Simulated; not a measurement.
The elements of this relaxed trial crystal are hidden behind letters.

```
lattice vectors (Å)
   3.1743    0.0000    0.0000
   0.0000    3.1743    0.0000
   0.0000    0.0000   13.3993
fractional positions
X 0.0000 0.0000 0.8313
X 0.5000 0.5000 0.0000
X 0.0000 0.0000 0.1687
X 0.5000 0.5000 0.3388
X 0.5000 0.5000 0.6612
Z 0.0000 0.0000 0.5000
Q 0.0000 0.0000 0.0000
Q 0.5000 0.5000 0.1685
Q 0.0000 0.0000 0.3378
Q 0.5000 0.5000 0.5000
Q 0.0000 0.0000 0.6622
Q 0.5000 0.5000 0.8315
```

Computed with DFT PBE, scalar-relativistic, plane waves, PAW. Cutoff 420 eV, Γ-centred 12×12×4 mesh (12-atom cell), Gaussian smearing of 0.01 eV, no spin polarisation.

- Space group: P4/mmm (No. 123)
- Conventional cell: a = 3.174 Å, c = 13.399 Å
- Volume per atom: 11.25 Å³
- Density: 4.66 g/cm³
- Formation energy: −1.552 eV/atom
- Gap on the 12×12×4 mesh of the 12-atom cell: 0.14 eV

Energies are uncorrected and count from the elements' standard states at the same level.

Question: X is a d-block element of period 4, Z is a p-block element of period 4 and Q is a p-block element of period 2. Which elements are they?

Answer: X = Sc, Z = Ga, Q = N, so the formula is Sc5GaN6. Density times volume gives a mean mass of 4.66 × 11.25/1.6605 = 31.6 u per atom, and this set has 31.5 u. Around Sc on a site of symmetry 4mm lie 6 N at 2.24–2.27 Å; around Ga lie 6 N at 2.17–2.24 Å and 8 Sc at 3.11 Å; around N on a site of symmetry 4/mmm lie 6 Sc at 2.24–2.26 Å; 5 more sites not described. Other sets within the hints have nearly the same mass, so mass alone doesn't settle it; this one was computed.

Kohn–Sham gaps at this level usually fall short of measured ones. A structure relaxed within its symmetry needn't be a true minimum.

Wall time of the runs with 12 atoms in the input, where recorded: PBE single point, 22 s; PBE cell relaxation (2 runs), 2.9 to 7.1 min each. They ran on one thread of Intel Xeon at 2.5 GHz (Skylake/Cascade Lake). Launch command: `dft run input.yaml --threads 1 --pin off --max-ram 2560MiB --backend cpu --events-out ev --progress --plain --runs-dir out`. The times give a sense of scale, and aren't a controlled comparison. The hosts were shared, so the times are rough. The program was a development build.
